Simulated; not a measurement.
Method: DFT PBE, scalar-relativistic, plane waves, PAW. All cells share a 420 eV cutoff and Γ-centred k meshes spaced at most about 0.3 Å⁻¹ (about 0.25 or finer for metals, 2π included). No spin polarisation.

All energies are static (0 K, no zero-point motion).

Task: Order these relaxed structures of AsP2 by energy, lowest first, with the energy over the lowest of them.
A.

```
CELL_PARAMETERS angstrom
3.94309 0.00000 0.00000
-1.97154 3.41482 0.00000
0.00000 0.00000 9.28316
ATOMIC_POSITIONS crystal
P 0.66667 0.33333 0.36297
P 0.33333 0.66667 0.63703
P 0.33333 0.66667 0.86297
P 0.66667 0.33333 0.13703
As 0.00000 0.00000 0.50000
As 0.00000 0.00000 0.00000
```

B.

```
CELL_PARAMETERS angstrom
0.00000 3.65154 3.65154
3.65154 0.00000 3.65154
3.65154 3.65154 0.00000
ATOMIC_POSITIONS crystal
P 0.62500 0.62500 0.62500
P 0.12500 0.62500 0.62500
P 0.62500 0.62500 0.12500
P 0.62500 0.12500 0.62500
As 0.00000 0.00000 0.00000
As 0.25000 0.25000 0.25000
```

C.

```
CELL_PARAMETERS angstrom
-1.76513 1.76513 5.15984
1.76513 -1.76513 5.15984
1.76513 1.76513 -5.15984
ATOMIC_POSITIONS crystal
P 0.60468 0.60468 0.00000
P 0.39532 0.39532 0.00000
As 0.00000 0.00000 0.00000
```

Result: A (0 meV/atom), C (213 meV/atom), B (512 meV/atom). Forms: A P6_3/mmc; C I4/mmm; B cubic Laves (C15) type, Fd-3m. Counting all near atoms (for each partner element, those within 1.25 times its shortest distance or 1.15 times the sum of covalent radii, where it is the nearest in units of that sum or under 1.3; a plus sign parts groups by distance over the sum of covalent radii; the shortest distance is added where it exceeds 1.18 times the sum of covalent radii): A has As 6, P 1+3; C has As 8 from 2.7 Å, P 1+4; B has As 4 from 3.2 Å, P 6 from 2.6 Å. A holds P–P pairs (shortest 2.10 Å); C holds P–P pairs (shortest 2.16 Å) (bonds between like non-metal atoms; other contacts aren't counted). All come from invented guesses. The lowest form computed isn't among them: it has the marcasite type, space group Pnnm (No. 58), 19.7 Å³/atom and lies 60 meV/atom below the best shown. Even the lowest of the cells shown lies +0.26 eV/atom against the elements.

Weakly bound directions are ill-defined at this level, which has no dispersion term (I4/mmm), and this can change margins and order among such cells. In I4/mmm an odd number of electrons in the primitive cell allows no gap without spin; a larger cell or a magnetic state could open one. Cells relaxed within their symmetry can be saddle points. Some candidate types were left out of the draw beforehand, so a known form may be missing.
